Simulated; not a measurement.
The elements of this relaxed trial crystal are hidden behind letters.

```
lattice vectors (Å)
   3.2755    1.8911    2.9050
  -3.2755    1.8911    2.9050
   0.0000   -3.7822    2.9050
fractional positions
X 0.5000 0.0000 0.0000
X 0.0000 0.5000 0.0000
X 0.0000 0.0000 0.5000
Z 0.0000 0.0000 0.0000
Q 0.3742 0.3742 0.3742
Q 0.6258 0.6258 0.6258
```

These are results of DFT PBE, scalar-relativistic, plane waves, PAW, not measurements. The final run on the 6-atom cell used 420 eV, a Γ-centred 6×6×6 mesh, 0.01 eV smearing and no spin polarisation.

| Item | Value |
| --- | --- |
| Space group | R-3m (No. 166) |
| Conventional cell | a = 6.551 Å, c = 8.715 Å |
| Volume per atom | 17.99 Å³ |
| Density | 3.19 g/cm³ |
| Energy over the elements | −0.614 eV/atom |
| Gap on the 6×6×6 mesh of the 6-atom cell | 0.05 eV |

Energies are uncorrected and count from the elements' standard states at the same level.

Question: X is a d-block element of period 4, Z is a p-block element of period 2 and Q is a p-block element of period 3. Which elements are they?

Answer: X = Sc, Z = B, Q = P, so the formula is Sc3BP2. Density times volume gives a mean mass of 3.19 × 17.99/1.6605 = 34.6 u per atom, and this set has 34.6 u. Sc is surrounded by 2 B at 2.38 Å and 2 P at 2.62 Å; B is surrounded by 6 Sc at 2.38 Å; P has 1 P at 2.19 Å and 3 Sc at 2.62 Å. Other sets within the hints have nearly the same mass, so mass alone doesn't settle it; this one was computed.

A structure relaxed within its symmetry needn't be a true minimum. Another cell of Sc3BP2 relaxed alike, in P1, lies 231 meV/atom lower, so this cell isn't the stable form at this level.

Wall time of the runs, where recorded: PBE single point (6 atoms), 5 s; PBE cell relaxation (3 runs, 6 to 12 atoms), 31 s to 15 min each. They ran on one thread of Intel Xeon at 2.7 GHz. Launch command: `dft run input.yaml --threads 1 --pin off --max-ram 2560MiB --backend cpu --events-out ev --progress --plain --runs-dir out`. Each time covers all that its run computed. The hosts were shared, and the program was a development build.
